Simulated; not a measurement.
A run on CdSe, 4H polytype left the output below. The cell was relaxed beforehand with PBEsol.

Structure:
```
Cd Se
1.0
     4.30207    0.00000    0.00000
    -2.15103    3.72570    0.00000
     0.00000    0.00000   14.03996
Cd Se
4 4
Direct
  0.00000 0.00000 0.99984
  0.33333 0.66667 0.24995
  0.00000 0.00000 0.49984
  0.66667 0.33333 0.74995
  0.00000 0.00000 0.18747
  0.33333 0.66667 0.43773
  0.00000 0.00000 0.68747
  0.66667 0.33333 0.93773
```

Output, abridged:
```
Pseudopotential: Cd, paw, valence charge 20, recommended cutoff 420 eV (normal)
Pseudopotential: Se, paw, valence charge 16, recommended cutoff 420 eV (normal)
Functional definition: PBEsol
  exchange = pbesol_x
  correlation = pbesol_c
Crystal: 8 atoms, lattice volume = 225.036 Å³
Basis set: ecut = 420 eV, 4361 PW (Γ)
Bands: 87, of which v1, the nominal top of the filled ones, is band 72 counted from 1 (71 counted from 0)
Symmetry: 12 space group operations
k-points: 26 of 72 (irreducible under 2 space group operations, time reversal used)
preconditioner: auto → Resta (q_TF=auto, 2.533 Å⁻¹)  ε∞=4.1  [insulator: Δε(μ)=0.467 eV  ℏωp=21.0 eV]
WARN: field response: inside a basis, on 10×10×4 points, no mesh in reach settles it: take ε∞, Z* and everything formed from them with what they may err, as stated (eps_inf_uncertainty, zstar_uncertainty_e), and compare with field_mesh […]
WARN: field response: ε∞ stands inside a basis, on 10×10×4 points; the force constants stand on the 6×6×2 k-mesh, whose period is 7.74 times the interband length at k = (0.0000, 0.0000, 0.0000), direct gap 0.508 eV, under 14 […]
Free energy (F): -54437.625235 eV
Fermi energy:    7.346249 eV
--- Per-component energies (eV) ---
  E_band       = -3578.847369
  E_kinetic    = 2494.204538
  E_local      = -25539.988681
  E_nonlocal   = -2224.227911
  E_hartree    = 12127.098436
  E_xc         = -1114.159312
  E_vxc        = -1275.243148
  E_paw        = -23527.346118
  E_vpaw       = -1287.787383
  E_ewald      = -16658.605468
  E_core_change = 5.401641
--- Phonons (Γ-DFPT): 8 representative perturbations + reference, on 26 of 72 k-points ---
  Γ frequencies (cm⁻¹): 0.00 0.00 0.00 27.38 27.38 28.04 28.04 33.01 33.01 82.99 83.70 121.50 165.65 167.59 167.59 168.78 168.78 171.03 171.03 172.57 172.57 184.01 193.93 194.16
  ε∞ (high-frequency dielectric tensor):
        7.807515     0.000000     0.000000
        0.000000     7.807515     0.000000
        0.000000     0.000000     7.860289
  ε⁰ (static dielectric tensor: ions relaxed, cell fixed):
       11.041901     0.000000     0.000000
        0.000000    11.041901     0.000000
        0.000000     0.000000    11.336039
  ε⁰ − ε∞ (ionic part):
        3.234386     0.000000     0.000000
        0.000000     3.234386     0.000000
        0.000000     0.000000     3.475750
  Born effective charges Z* (e; rows j = field, columns β = displacement):
    site 0:
         2.18109    0.00000    0.00000
         0.00000    2.18109    0.00000
         0.00000    0.00000    2.26615
    site 1:
         2.20781    0.00000    0.00000
         0.00000    2.20781    0.00000
         0.00000    0.00000    2.23165
    site 2:
         2.18109    0.00000    0.00000
         0.00000    2.18109    0.00000
         0.00000    0.00000    2.26615
    site 3:
         2.20781    0.00000    0.00000
         0.00000    2.20781    0.00000
         0.00000    0.00000    2.23165
    site 4:
        -2.19474    0.00000    0.00000
         0.00000   -2.19474    0.00000
         0.00000    0.00000   -2.25086
    site 5:
        -2.19416    0.00000    0.00000
         0.00000   -2.19416    0.00000
         0.00000    0.00000   -2.24695
    site 6:
        -2.19474    0.00000    0.00000
         0.00000   -2.19474    0.00000
         0.00000    0.00000   -2.25086
    site 7:
        -2.19416    0.00000    0.00000
         0.00000   -2.19416    0.00000
         0.00000    0.00000   -2.24695
  ε∞ is read to err by 3.6e0, Z* by 1.2e0 e
  optical modes at Γ without the LO–TO term, one row a degenerate level:
      ω (cm⁻¹)  modes    IR ((D/Å)²/amu)
         27.38      2             0.0000
         28.04      2             0.0000
         33.01      2             0.0004
         82.99      1             0.0000
         83.70      1             0.0000
        121.50      1             0.0013
        165.65      1            10.0609
        167.59      2            19.1515
        168.78      2             0.0000
        171.03      2             0.0000
        172.57      2             0.0096
        184.01      1             0.0000
        193.93      1             0.0000
        194.16      1             0.0000
  optical modes at Γ + LO–TO along q̂ = [1.0000, 0.0000, 0.0000]:
      ω (cm⁻¹)  modes    IR ((D/Å)²/amu)
         27.38      2             0.0000
         28.04      2             0.0000
         33.01      1             0.0002
         33.01      1             0.0001
         82.99      1             0.0000
         83.70      1             0.0000
        121.50      1             0.0013
        165.65      1            10.0609
        167.59      1             9.5758
        168.78      2             0.0000
        171.03      2             0.0000
        172.56      1             0.0001
        172.57      1             0.0048
        184.01      1             0.0000
        193.93      1             0.0000
        194.16      1             0.0000
        199.29      1             9.5805
  optical modes at Γ + LO–TO along q̂ = [0.0000, 1.0000, 0.0000]: as above
  optical modes at Γ + LO–TO along q̂ = [0.0000, 0.0000, 1.0000]:
      ω (cm⁻¹)  modes    IR ((D/Å)²/amu)
         27.38      2             0.0000
         28.04      2             0.0000
         33.01      2             0.0004
         82.99      1             0.0000
         83.70      1             0.0000
        121.50      1             0.0003
        167.59      2            19.1515
        168.78      2             0.0000
        171.03      2             0.0000
        172.57      2             0.0096
        184.01      1             0.0000
        193.93      1             0.0000
        194.16      1             0.0000
        198.93      1            10.0619
```

Q: Which of these blocks stood in the input: relax, gw, phonons, dielectric, magnetization (spin_orbit)?

A: phonons. Frequencies at Γ with ε∞ and Born charges come from phonons by dfpt with dielectric on.

Q: Which k mesh was typed?

A: 6×6×2, Γ-centred. The answer isn't unique; the calculation gave this one.

Q: How were the bands filled?

A: Fixed occupations.

The log's warnings on the mesh tell which of these values aren't settled.

Run as `dft run input.yaml --threads 4 --pin off --max-ram 7372MiB --backend cpu --events-out ev --progress --plain --runs-dir out`. Wall time 6.3 min on 4 threads of Intel(R) Xeon(R) Processor @ 2.70GHz, with other jobs on the host, load about 0.9 per core; peak host memory 2.4 GiB.

Values at 0 K without nuclear motion; spin polarisation is off, and the phase may be a hypothetical one.

Spin-orbit coupling is left out.
